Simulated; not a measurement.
The guess for Zn₂Si₃N₃ was proposed by analogy with related compounds (P-62m, No. 189). Its size is a guess.

```
CELL_PARAMETERS angstrom
5.60000 0.00000 0.00000
-2.80000 4.84974 0.00000
0.00000 0.00000 3.70000
ATOMIC_POSITIONS crystal
Zn 0.33333 0.66667 0.00000
Zn 0.66667 0.33333 0.00000
Si 0.00000 0.59990 0.50000
Si 0.59990 0.00000 0.50000
Si 0.40010 0.40010 0.50000
N 0.00000 0.69990 0.00000
N 0.69990 0.00000 0.00000
N 0.30010 0.30010 0.00000
```

All numbers below come from DFT PBE, scalar-relativistic, plane waves, PAW. Cutoff 420 eV, Gaussian smearing, Γ-centred meshes. Cell and atoms relax first on a coarse mesh, the cell is then made exact in the group found at 0.06 to 0.08 Å, and last on a converged mesh; the steps can't lower the symmetry of their start. No spin polarisation.

A guess keeps its type if space group and coordination stay and the shape of the cell changes little (axis ratios within about 15 %, angles within 6°); the volume may change.

Problem. Will the relaxed cell still be of the starting type?

Solution. It doesn't keep its type. The symmetry stays P-62m (No. 189). The volume per atom grows by 5.5 %, from 12.6 to 13.3 Å³. The shortest distance goes from 1.93 Å (Si–N) to 1.80 Å (Si–N). The ratio c/a of the conventional cell changes by a factor of 0.67. Counting neighbours within 15 % of an atom's shortest distance, the start has N 4, Si 2, Zn 3 and the end N 4, Si 2, Zn 3. In detail, at the end around Zn lie 3 N at 2.05 Å; Si is surrounded by 2 N at 1.80 Å and 2 Si at 2.34 Å; around N lie 2 Si at 1.80 Å and 2 Zn at 2.05 Å.

```cif
data_structure
_symmetry_space_group_name_H-M 'P-62m'
_symmetry_Int_Tables_number 189
_cell_length_a 6.5031
_cell_length_b 6.5031
_cell_length_c 2.8944
_cell_angle_alpha 90.000
_cell_angle_beta 90.000
_cell_angle_gamma 120.000
_cell_volume 106.00
loop_
_atom_site_label
_atom_site_type_symbol
_atom_site_symmetry_multiplicity
_atom_site_Wyckoff_symbol
_atom_site_fract_x
_atom_site_fract_y
_atom_site_fract_z
_atom_site_occupancy
Zn1 Zn 2 c 0.33333 0.66667 0.00000 1
Si1 Si 3 g 0.00000 0.79206 0.50000 1
N1 N 3 f 0.00000 0.62753 0.00000 1
```

The last run used a 6×6×10 mesh (in the run's order of axes) for its 8-atom cell and Gaussian smearing of 0.10 eV. An odd number of electrons in the primitive cell allows no gap without spin; a larger cell or a magnetic state could open one. Symmetry constrained the relaxation, so the result can be a saddle point. Another cell of the same search, in P-3m1, lies 0.38 eV/atom lower, so this cell isn't the stable form at this level.

Wall time of the runs, where recorded: PBE single point (2 runs, 8 atoms), 45 to 49 s each; PBE cell relaxation (3 runs, 8 to 16 atoms), 3 to 10 min each. They ran on one thread of AMD EPYC 7571. Launch command: `dft run input.yaml --threads 1 --pin off --max-ram 2560MiB --backend cpu --events-out ev --progress --plain --runs-dir out`. The times give a sense of scale, and aren't a controlled comparison. The hosts were shared with other jobs. The program was a development build.
